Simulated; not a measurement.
# rocksalt-structured ThP

**The experiment.** The Crystallography Open Database holds a cell as deposited of cubic ThP (space group Fm-3m), temperature not stated (1971): a = 5.832 Å, 24.80 Å³/atom.

Computed with an electronic-structure code (plane waves, PAW, 420 eV cutoff): PBE, scalar-relativistic, no spin polarisation, Γ-centred 10×10×10 mesh, 0.05 eV Gaussian smearing; PAW files: the program's generated set soft_2.

```
CELL_PARAMETERS angstrom
0.00000 2.92848 2.92848
2.92848 0.00000 2.92848
2.92848 2.92848 0.00000
ATOMIC_POSITIONS crystal
Th 0.50000 0.50000 0.50000
P 0.00000 0.00000 0.00000
```

The start was a prototype's sites filled with these elements; the Crystallography Open Database holds the compound in this structure.

The cell above was scaled in volume, its shape and atoms being fixed by the lattice's symmetry. Energies are counted from the cell above.

Cell and atoms are those of this level's equilibrium.

| V (Å³/atom) | ΔE (meV/atom) | P from the stress (GPa) |
| --- | --- | --- |
| 23.733 | 29.34 | 7.16 |
| 24.110 | 15.09 | 4.99 |
| 24.612 | 3.63 | 2.36 |
| 25.115 | 0.00 | 0.00 |
| 25.617 | 3.42 | -2.14 |
| 26.119 | 13.17 | -4.05 |
| 26.873 | 38.33 | -6.58 |
| 27.626 | 74.45 | -8.72 |

Do the energies and the pressures agree? Compare −ΔE/ΔV between neighbouring points (1 meV/Å³ = 0.1602 GPa) with the mean of their pressures.

```tsv
interval (Å³/atom)	−ΔE/ΔV (GPa)	mean P (GPa)
23.73 to 24.11	6.1	6.1
24.11 to 24.61	3.7	3.7
24.61 to 25.11	1.2	1.2
25.11 to 25.62	-1.1	-1.1
25.62 to 26.12	-3.1	-3.1
26.12 to 26.87	-5.4	-5.3
26.87 to 27.63	-7.7	-7.6
```
They differ by 0.04 GPa at most.

What do the two routes give for V0, B0 and B0′?

A third-order Birch–Murnaghan fit of the energies: V0 = 25.11 Å³/atom, B0 = 112 GPa, B0′ = 4.3. A polynomial of P in ln V, with B = −dP/d ln V at P = 0: V0 = 25.11 Å³/atom, B0 = 112 GPa, B0′ = 4.3.

B0·V0 = 112.2 GPa × 25.11 Å³ = 17.59 eV/atom sets the scale: near the minimum ΔE ≈ ½ B0 V0 x², with x = V/V0 − 1, and a pressure of 1.1 GPa squeezes the volume by about 1 %. At the ends of the curve: x = −5.5 % predicts 26.6 meV/atom and the run gives 29.3; x = +10.0 % predicts 88.1 meV/atom and the run gives 74.4. Compression costs more and expansion less than the parabola says, since the crystal stiffens as it shrinks; B0′ measures that.

**Against experiment.** PBE gives 5.857 Å and 25.11 Å³/atom, +1.3 % in volume (+0.4 % in length) from the database's cell. PBE usually overestimates volumes by a few per cent.

Spin–orbit coupling, which matters for such heavy elements, is left out. The cell is a metal with an odd number of electrons, and spin polarisation wasn't tried.

Run times: 8 of the runs behind this (PBE single point; inputs of 2 atoms) needed 1.9 to 11 s of wall time each (median 2 s), on 2 threads (processor not recorded). The program was a development build.
